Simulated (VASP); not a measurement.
AlGaN2:

```
CELL_PARAMETERS angstrom
1.54899 0.89431 5.56139
-1.54899 0.89431 5.56139
0.00000 -1.78862 5.56139
ATOMIC_POSITIONS crystal
Al 0.50000 0.50000 0.50000
Ga 0.00000 0.00000 0.00000
N 0.73215 0.73215 0.73215
N 0.26785 0.26785 0.26785
```

The cell was built by a generator and needn't be a form met in nature.

| Quantity | Value |
| --- | --- |
| Program | VASP 6.6.1 |
| Task | relaxation of cell and atoms |
| Functional | PBE |
| Potentials or basis | VASP PAW PBE potentials, release 64 (Al, Ga_d, N) |
| Cutoff | 520 eV |
| k mesh | 6 × 6 × 6 |
| Occupations | gaussian, width 0.15 eV |
| Spin | no spin polarisation |

At the start: pressure -19.6 GPa; volume 11.56 Å³/atom.

Q: How do energy, volume and symmetry change on relaxing?

A: Over 11 steps the energy falls by 738.3 meV/atom and the volume is 9.08 Å³/atom (-21.5 %); space group R-3m (No. 166, to 0.05 Å).

The path:
| step | energy change (eV) | largest force (eV/Å) | pressure (GPa) | volume (Å³) |
| --- | --- | --- | --- | --- |
| 1 | 0.0000 | 3.5585 | -19.55 | 46.22 |
| 2 | -2.3222 | 3.5697 | -1.94 | 37.23 |
| 3 | -2.3967 | 2.7298 | 15.88 | 34.49 |
| 4 | -2.4252 | 2.9540 | 11.52 | 35.07 |
| 5 | -2.5306 | 2.8773 | 11.72 | 35.14 |
| 6 | -2.8222 | 0.2687 | 8.59 | 35.11 |
| 7 | -2.9275 | 0.0477 | -6.19 | 37.39 |
| 8 | -2.9479 | 0.0353 | -2.81 | 36.72 |
| 9 | -2.9478 | 0.0365 | -1.77 | 36.69 |
| 10 | -2.9527 | 0.0046 | 1.54 | 36.20 |
| 11 | -2.9530 | 0.0112 | 0.23 | 36.30 |

Final structure:
```cif
data_structure
_symmetry_space_group_name_H-M 'P 1'
_symmetry_Int_Tables_number 1
_cell_length_a 5.1082
_cell_length_b 5.1082
_cell_length_c 5.1082
_cell_angle_alpha 33.570
_cell_angle_beta 33.570
_cell_angle_gamma 33.570
_cell_volume 36.30
loop_
_atom_site_label
_atom_site_type_symbol
_atom_site_fract_x
_atom_site_fract_y
_atom_site_fract_z
_atom_site_occupancy
Al1 Al 0.50000 0.50000 0.50000 1
Ga1 Ga 0.00000 0.00000 0.00000 1
N1 N 0.75396 0.75396 0.75396 1
N2 N 0.24604 0.24604 0.24604 1
```

Caveat: the volume moved by over 15 % at a fixed basis, so the end points are rough.

Timing: the PBE cell relaxation behind this (4 atoms in its input) took 2 min on one MPI rank of Intel Xeon 6975P-C (Granite Rapids). Command: `mpirun -np 1 vasp_std > vasp.out`. The host was shared with other jobs.
